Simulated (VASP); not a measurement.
From VASP inputs to the unnamed code: SnGe (strained zincblende)

INCAR

```
IBRION = -1
ENCUT = 520
LASPH = .TRUE.
LELF = .TRUE.
ALGO = Normal
ISMEAR = -1
SIGMA = 0.02
NBANDS = 21
LWAVE = .FALSE.
EDIFF = 1E-7
NELM = 120
METAGGA = R2SCAN
LREAL = .FALSE.
PREC = Accurate
NSW = 0
LCHARG = .TRUE.
ISIF = 2
```

KPOINTS

```
KPOINTS created by Atomic Simulation Environment
0
Gamma
8 8 8
0 0 0
```

KPOINTS_OPT

```
special points
6
Reciprocal
0.0000000000 0.0000000000 0.0000000000 1
-0.5000000000 -0.5000000000 0.0000000000 1
-0.3750000000 -0.3750000000 0.2500000000 1
-0.3750000000 0.0000000000 0.3750000000 1
0.0000000000 0.0000000000 0.5000000000 1
-0.5000000000 -0.2500000000 0.2500000000 1
```

POSCAR

```
Sn Ge
 1.0000000000000000
     0.0000000000000000    3.0655891990000002    3.0655891990000002
     3.1351780738000001    0.0000000000000000    3.0655891990000002
     3.1351780738000001    3.0655891990000002    0.0000000000000000
 Sn  Ge
   1   1
Cartesian
  0.0000000000000000  0.0000000000000000  0.0000000000000000
  1.5675890369000001  1.5327945994999999  1.5327945994999999
```

VASP ran with the recommended PBE PAW datasets (28 valence electrons in the cell).

Translate these files to an unnamed-code input.



```yaml
crystal:
  lattice:
    - [0.0, 3.065589199, 3.065589199]
    - [3.1351780738, 0.0, 3.065589199]
    - [3.1351780738, 3.065589199, 0.0]
  atoms:
    - { symbol: Sn, position: [0.0, 0.0, 0.0] }
    - { symbol: Ge, position: [0.25, 0.25, 0.25] }
kpoints:
  mp_grid: { grid: [8, 8, 8] }
  band_path:
    path:
      - [0.0, 0.0, 0.0]
      - [-0.5, -0.5, 0.0]
      - [-0.375, -0.375, 0.25]
      - [-0.375, 0.0, 0.375]
      - [0.0, 0.0, 0.5]
      - [-0.5, -0.25, 0.25]
    npoints: 1
hamiltonian:
  xc: r2scan
scf:
  occupations: { method: fermi_dirac, width: 0.02 }
  n_extra_bands: 4
output:
  forces: true
  stress: true
  eigenvalues: true
```

Other inputs would serve too.

|  | VASP | unnamed code |
| --- | --- | --- |
| gap between bands v and c | 0.00 eV | 0.00 eV |
| least direct gap | 0.00 eV | 0.00 eV |
| pressure | -1.2 GPa | -1.2 GPa |

Each program uses its own PAW datasets. VASP's cell holds 28 valence electrons and the unnamed code's 28. The unnamed code's stress includes a Pulay correction; VASP's doesn't.

Timing: the r2SCAN single point behind this (2 atoms in its input) needed 2 min of wall time on one MPI rank of Intel Xeon 6975P-C. Launch command: `mpirun -np 1 vasp_std`. The host was shared, so the time is rough.
